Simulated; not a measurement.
input.yaml

```yaml
crystal:
  lattice:
    - [-4.3690096262, 4.3690096262, 4.3690096262]
    - [4.3690096262, -4.3690096262, 4.3690096262]
    - [4.3690096262, 4.3690096262, -4.3690096262]
  atoms:
    - { symbol: Mn, position: [0.368917142, 1.0, 1.0], spin: 2.871 }
    - { symbol: Mn, position: [0.6118534334, 0.3231637992, 1.0], spin: -0.883 }
    - { symbol: Mn, position: [0.6118534334, 1.0, 0.3231637992], spin: -0.883 }
    - { symbol: Mn, position: [0.8043478798, 0.6269961681, 1.0], spin: 0.477 }
    - { symbol: Mn, position: [0.8043478798, 1.0, 0.6269961681], spin: 0.477 }
    - { symbol: Mn, position: [0.8226482883, 0.1956521202, 0.1956521202], spin: 0.477 }
    - { symbol: Mn, position: [1.0, 0.368917142, 0.0], spin: 2.871 }
    - { symbol: Mn, position: [0.3231637992, 0.6118534334, 0.0], spin: -0.883 }
    - { symbol: Mn, position: [1.0, 0.6118534334, 0.3231637992], spin: -0.883 }
    - { symbol: Mn, position: [0.6269961681, 0.8043478798, 0.0], spin: 0.477 }
    - { symbol: Mn, position: [1.0, 0.8043478798, 0.6269961681], spin: 0.477 }
    - { symbol: Mn, position: [0.1956521202, 0.8226482883, 0.1956521202], spin: 0.477 }
    - { symbol: Mn, position: [1.0, 0.0, 0.368917142], spin: 2.871 }
    - { symbol: Mn, position: [1.0, 0.3231637992, 0.6118534334], spin: -0.883 }
    - { symbol: Mn, position: [0.3231637992, 0.0, 0.6118534334], spin: -0.883 }
    - { symbol: Mn, position: [1.0, 0.6269961681, 0.8043478798], spin: 0.477 }
    - { symbol: Mn, position: [0.6269961681, 1.0, 0.8043478798], spin: 0.477 }
    - { symbol: Mn, position: [0.1956521202, 0.1956521202, 0.8226482883], spin: 0.477 }
    - { symbol: Mn, position: [1.0, 1.0, 1.0], spin: 3.184 }
    - { symbol: Mn, position: [0.631082858, 0.631082858, 0.631082858], spin: 2.871 }
    - { symbol: Mn, position: [0.3881465666, 0.3881465666, 0.7113103658], spin: -0.883 }
    - { symbol: Mn, position: [0.7113103658, 0.3881465666, 0.3881465666], spin: -0.883 }
    - { symbol: Mn, position: [0.3881465666, 0.7113103658, 0.3881465666], spin: -0.883 }
    - { symbol: Mn, position: [0.6768362008, 0.6768362008, 0.2886896342], spin: -0.883 }
    - { symbol: Mn, position: [0.2886896342, 0.6768362008, 0.6768362008], spin: -0.883 }
    - { symbol: Mn, position: [0.6768362008, 0.2886896342, 0.6768362008], spin: -0.883 }
    - { symbol: Mn, position: [0.3730038319, 0.3730038319, 0.1773517117], spin: 0.477 }
    - { symbol: Mn, position: [0.1773517117, 0.3730038319, 0.3730038319], spin: 0.477 }
    - { symbol: Mn, position: [0.3730038319, 0.1773517117, 0.3730038319], spin: 0.477 }
hamiltonian:
  xc: rpbe
  pseudopotentials:
    kind: paw
    paw:
      Mn: "pseudopotentials/Mn.paw"
basis:
  ecutwfc: 420
  fft_grid_basis: typed
kpoints:
  mp_grid: { grid: [4, 4, 4], shift: [0, 0, 0] }
magnetization:
  spin_polarized: true
scf:
  occupations: { method: fermi_dirac, width: 0.05 }
```

Terminal output

```
Engine: dft, x86_64-unknown-linux-gnu
Pseudopotentials: kind: paw
Pseudopotential: Mn, paw, valence charge 15, recommended cutoff 420 eV (normal) 
Functional definition: RPBE
  parameter kappa = 0.804
  parameter beta = 0.06672455060314922
  exchange = rpbe_x(kappa = kappa, mu = beta*pi^2/3)
  correlation = pbe_c(beta = beta)
Crystal: 29 atoms, lattice volume = 333.587 Å³
Basis set: ecut = 420 eV, 6531 PW (Γ)
Bands: 280, of which v1, the nominal top of the filled ones, is band 218 counted from 1 (217 counted from 0)
Symmetry: 24 space group operations
Space group: I-43m (ITA 217), of the structure as read, at distance tolerance 6.9e-5 Å
Magnetic group: BNS 217.78 (UNI 1580), of the structure as read, at distance tolerance 6.9e-5 Å
k-points: 8 of 64 (time reversal used)
Non-local potential: Mn, projectors of the file, l = 0: 3, l = 1: 2, l = 2: 3, l = 3: 1
PAW form: soft (Blöchl's): semilocal exchange-correlation on the pseudo side does not see the compensation charge
PAW frozen core: Mn, regenerated for the run's functional, and the local potential with it (the file was generated under x = pbe(κ = 0.804, μ = 0.2195149727645171), c = pbe(β = 0.06672455060314922))
PAW one-centre angular grid: Mn, 590 points (default); XC on 64 Gauss nodes
Initial density: superposition of atomic densities (chi_scale 0.1, normalization cell)
Starting moments: Σ|m| = 30.988 μB on 29 of 29 sites
Initial wavefunctions: pseudopotential atomic-orbital guess
Functional: x = rpbe, c = pbe(β = 0.06672455060314922)
SCF iter   1: F=—  HF=-113203.390351 eV  |F-HF|=—  |Δ(HF+E_count)|=         —  Δρ=6.75e-2 (↑6.59e-2 ↓6.75e-2)  dr2=4.04e1  dr2_m=6.41e-1  M=8.677 μB ∫|m|=26.826 μB  β_m=0.30  ethr=3.10e-3  ⟨swp⟩=3.2  Hψ=12158  notcnv=0  defer=5
Mixer restart at iter 1: flushing history
spin=Collinear: Kerker preconditioning applied to the charge; magnetization (m = ρ↑ − ρ↓) channel mixes plain (no charge-response kernel on spin).
SCF iter   2: F=—  HF=-113186.028804 eV  |F-HF|=—  |Δ(HF+E_count)|=    1.74e1  Δρ=2.93e-2 (↑2.80e-2 ↓2.93e-2)  dr2=8.49e0  dr2_m=1.56e-1  M=8.863 μB ∫|m|=27.783 μB  β_m=0.39  ethr=3.10e-3  ⟨swp⟩=3.0  Hψ=7772  notcnv=0  defer=370
SCF iter   3: F=—  HF=-113192.910576 eV  |F-HF|=—  |Δ(HF+E_count)|=    6.88e0  Δρ=1.16e-2 (↑1.16e-2 ↓1.15e-2)  dr2=1.35e0  dr2_m=1.13e-1  M=9.170 μB ∫|m|=28.581 μB  β_m=0.70  ethr=1.95e-3  ⟨swp⟩=2.3  Hψ=6595  notcnv=0  defer=368
SCF iter   4: F=—  HF=-113200.294975 eV  |F-HF|=—  |Δ(HF+E_count)|=    7.38e0  Δρ=8.77e-3 (↑6.89e-3 ↓8.77e-3)  dr2=8.56e-1  dr2_m=4.84e-2  M=9.477 μB ∫|m|=29.237 μB  β_m=0.85  ethr=3.11e-4  ⟨swp⟩=3.1  Hψ=8065  notcnv=0  defer=259
...
SCF iter  21: F=-113200.667933 eV  HF=-113200.667933 eV  |F-HF|=9.60e-9  |Δ(HF+E_count)|=   4.41e-9  Δρ=7.44e-7 (↑7.44e-7 ↓6.76e-7)  dr2=1.00e-8  dr2_m=4.14e-11  M=9.634 μB ∫|m|=33.365 μB  ethr=5.09e-12  ⟨swp⟩=1.2  Hψ=9383  notcnv=0
SCF 1 converged in 21 iterations: F = -113200.667933 eV  dr2 = 1.00e-8
Initial density: read from a saved state, or passed on in memory by an earlier SCF of this step, an earlier step, the calling program or the single point that the run made first
Starting moments: Σ|m| = 30.988 μB on 29 of 29 sites; this step starts from the density that it was given
Initial wavefunctions: those read from a saved state, or passed on in memory by an earlier step or the calling program
iter 1 solved again at ethr=2.29e-12 eV; its pass at ethr=2.30e-7 eV (dr2=9.96e-9 eV) is discarded
SCF iter   1: F=—  HF=-113200.667933 eV  |F-HF|=—  |Δ(HF+E_count)|=         —  Δρ=7.40e-7 (↑7.40e-7 ↓6.74e-7)  dr2=9.96e-9  dr2_m=4.16e-11  M=9.634 μB ∫|m|=33.365 μB  ethr=2.29e-12  ⟨swp⟩=1.0  Hψ=17273  notcnv=0
spin=Collinear: Kerker preconditioning applied to the charge; magnetization (m = ρ↑ − ρ↓) channel mixes plain (no charge-response kernel on spin).
SCF iter   2: F=—  HF=-113202.473205 eV  |F-HF|=—  |Δ(HF+E_count)|=    1.81e0  Δρ=6.26e-2 (↑6.26e-2 ↓4.75e-2)  dr2=5.43e1  dr2_m=2.84e-1  M=6.646 μB ∫|m|=25.213 μB  ethr=2.30e-7  ⟨swp⟩=1.6  Hψ=23514  notcnv=0
SCF iter   3: F=—  HF=-113200.745056 eV  |F-HF|=—  |Δ(HF+E_count)|=    1.73e0  Δρ=9.66e-3 (↑9.66e-3 ↓8.13e-3)  dr2=1.81e0  dr2_m=4.81e-3  M=9.680 μB ∫|m|=33.052 μB  ethr=1.93e-6  ⟨swp⟩=1.8  Hψ=14139  notcnv=0
SCF iter   4: F=—  HF=-113200.670321 eV  |F-HF|=—  |Δ(HF+E_count)|=   7.47e-2  Δρ=1.69e-3 (↑1.69e-3 ↓1.42e-3)  dr2=6.62e-2  dr2_m=1.41e-4  M=9.642 μB ∫|m|=33.401 μB  ethr=2.30e-7  ⟨swp⟩=1.2  Hψ=13277  notcnv=0
an SCF towards the filling of the open d shells in which the orbitals that avoid the neighbouring atoms hold both spins ahead of the others, with the run's symmetry operations kept, reached no lower state that the run goes on to. This is no proof of a minimum
SCF converged after 21 iterations
Magnetization: 9.6336 μB (222.3168 up, 212.6832 down)
Absolute magnetization: 33.3665 μB (∫|ρ↑−ρ↓|, with the PAW one-centre terms)
Spin contamination: 8.8103 ħ² per cell (⟨S²⟩ above its minimum at these occupations)
Per-site moments (μB) at R_I (Å): [(2.870185503673903, 1.0405240322706564), (-0.8858908987451614, 0.9384211832111027), (-0.8858908987451616, 0.9384211832111027), (0.47120974833935086, 0.9040393458405259), (0.47120974833935125, 0.9040393458405259), (0.47120974833935114, 0.9040393458405259), (2.870185503673908, 1.0405240322706564), (-0.885890898745162, 0.9384211832111027), (-0.8858908987451619, 0.9384211832111027), (0.4712097483393512, 0.9040393458405259), (0.47120974833935175, 0.9040393458405259), (0.4712097483393507, 0.9040393458405259), (2.870185503673905, 1.0405240322706564), (-0.8858908987451618, 0.9384211832111027), (-0.8858908987451617, 0.9384211832111027), (0.4712097483393518, 0.9040393458405259), (0.4712097483393519, 0.9040393458405259), (0.4712097483393514, 0.9040393458405259), (3.1772750030576544, 1.1200987064979406), (2.8701855036739023, 1.0405240322706562), (-0.8858908987451617, 0.938421183211103), (-0.8858908987451626, 0.938421183211103), (-0.8858908987451637, 0.938421183211103), (-0.8858908987451619, 0.9384211832111025), (-0.8858908987451605, 0.9384211832111025), (-0.8858908987451619, 0.9384211832111025), (0.4712097483393514, 0.9040393458405259), (0.4712097483393518, 0.9040393458405259), (0.47120974833935164, 0.9040393458405259)]
Free energy (F): -113200.667933 eV
Harris-Foulkes:  -113200.667933 eV  (|F-HF|=9.60e-9)
Internal energy: -113200.390316 eV  (E = F + TS)
E sigma→0 (E₀):  -113200.529124 eV
Entropy (-TS):   -0.277617 eV (-9.573 meV/atom)
Fermi energy:    19.030818 eV
--- Per-component energies (eV) ---
  E_band       = -5163.028942
  E_kinetic    = 8891.241146
  E_local      = -47827.233085  (includes V_loc(G=0)·N_el)
  E_nonlocal   = 6868.861771
  E_hartree    = 19846.707318
  E_xc         = -3341.280359
  E_vxc        = -4274.907623  (∫ρ·V_xc dr)
  E_paw        = -37751.840123  (= ΣΔE_a)
  E_vpaw       = -8514.405926  (= ΣTr[D̂ρ^β])
  E_aug_tail   = -0.000271  (compensation charges beyond the density's cutoff)
  E_ewald      = -59885.405771
  E_core_change = -1.440942  (= ΣΔE_core)
  E_smearing   = -0.277617  (= −TS)
  E_closure    = -0.000000  (closes the sum)
  Σ components = -113200.667933   (vs F -113200.667933, Δ=0.00e0)
```

Cost: the run behind this (29 atoms in its input) needed 3.5 min (wall time) on 8 threads (processor not recorded). The program was a development build.
